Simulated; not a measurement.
# HPb₂: a two-dimensional sheet

The structure comes from a generated guess, relaxed at this level; another structure or a mixture of phases may lie lower.

All numbers below come from DFT PBE, scalar-relativistic, plane waves, PAW. Settings: cutoff 420 eV, Γ-centred mesh 12×12×1 on the computed 3-atom cell, Gaussian smearing of 0.10 eV; no spin polarisation.

This is a two-dimensional sheet: the third axis spans vacuum and isn't periodic.

```yaml
crystal:
  periodic: [true, true, false]
  lattice:
    - [3.81524, 0.00000, 0.00000]
    - [-1.90762, 3.30409, 0.00000]
    - [0.00000, 0.00000, 30.56166]
  atoms:
    - { symbol: H, position: [0.00000, 0.00000, 0.27813] }
    - { symbol: Pb, position: [0.66667, 0.33333, 0.23834] }
    - { symbol: Pb, position: [0.33333, 0.66667, 0.31791] }
```

The zero of energy is the elements' standard structures at the same level (H₂ as a molecule); no fitted shifts are applied.

```json
{
 "Layer group": "p-3m1 (No. 72)",
 "In-plane cell": "a = 3.815 Å, b = 3.815 Å, γ = 120.0°",
 "Area per atom": "4.20 Å²",
 "Thickness between the outermost nuclei": "2.43 Å",
 "Energy over the elements": "+0.48 eV/atom",
 "Band gap over mesh and path": "none (metal or semimetal)",
 "Density of states at the Fermi level": "1.0 states/eV per cell",
 "Löwdin character within 0.5 eV of the Fermi level": "Pb 6p 84 %, H 1s 9 %",
 "Bader charges (e)": "H1 -0.38, Pb2 0.19, Pb3 0.19"
}
```

Levels along Γ–M–K–Γ, in eV from the Fermi level, sorted by energy at each point. Points in fractions of the primitive reciprocal vectors: Γ (0.000 0.000 0.000), M (0.500 0.000 0.000), K (0.333 0.333 0.000).
```
point  k (1/Å, with 2π)  band 11  band 12  band 13  band 14  band 15  band 16  band 17
    Γ             0.000   -11.57    -8.25    -3.01     1.29     1.61     3.27     3.61
    -             0.136   -11.50    -8.20    -2.97     1.04     1.55     2.93     3.30
    -             0.272   -11.28    -8.05    -2.88     0.22     1.25     2.52     2.71
    -             0.407   -10.91    -7.83    -2.91    -0.82     0.85     2.12     2.56
    -             0.543   -10.40    -7.59    -3.39    -1.40     0.51     1.60     2.04
    -             0.679    -9.78    -7.45    -4.16    -1.68     0.43     1.22     1.42
    -             0.815    -9.09    -7.61    -4.68    -2.00     0.70     0.98     1.10
    M             0.951    -8.61    -7.93    -4.81    -2.17     0.87     0.89     1.08
    -             1.029    -8.59    -7.92    -4.82    -2.15     0.19     1.10     1.49
    -             1.108    -8.53    -7.87    -4.84    -2.08    -0.47     1.11     1.86
    -             1.186    -8.44    -7.81    -4.90    -1.98    -1.04     1.09     2.06
    -             1.264    -8.32    -7.74    -5.00    -1.84    -1.46     0.89     2.17
    -             1.343    -8.17    -7.68    -5.16    -1.71    -1.71     0.50     2.15
    -             1.421    -7.99    -7.69    -5.30    -1.77    -1.63     0.14     2.31
    K             1.500    -7.81    -7.81    -5.37    -1.69    -1.69     0.00     2.55
    -             1.657    -8.41    -7.47    -5.09    -2.10    -1.23     0.42     1.72
    -             1.813    -9.23    -7.32    -4.41    -2.21    -0.71     1.17     1.28
    -             1.970   -10.03    -7.44    -3.58    -1.72    -0.63     1.54     2.32
    -             2.127   -10.69    -7.72    -2.98    -0.70    -0.53     2.56     2.70
    -             2.284   -11.18    -7.99    -2.86     0.15     0.58     2.41     3.09
    -             2.441   -11.47    -8.18    -2.96     0.96     1.50     2.77     3.24
    Γ             2.598   -11.57    -8.25    -3.01     1.29     1.61     3.27     3.61
```

The last run used a 12×12×1 mesh for its 3-atom cell and Gaussian smearing of 0.10 eV. These runs have no spin–orbit coupling, which can matter for Pb. The cell is a metal run without spin; a magnetic state may lie lower. With hydrogen, zero-point motion can shift formation energies by some tens of meV/atom.

Time and hardware: one of the runs behind this, the PBE single point (3 atoms in its input), needed 66 s of wall time on one thread of Intel Xeon Platinum 8259CL (Skylake/Cascade Lake), with a peak memory of 0.64 GiB. Command: `dft run input.yaml --threads 1 --pin off --max-ram 2048MiB --backend cpu --events-out ev --progress --plain --runs-dir out`. The host was shared, so the time is rough. The program was a development build.
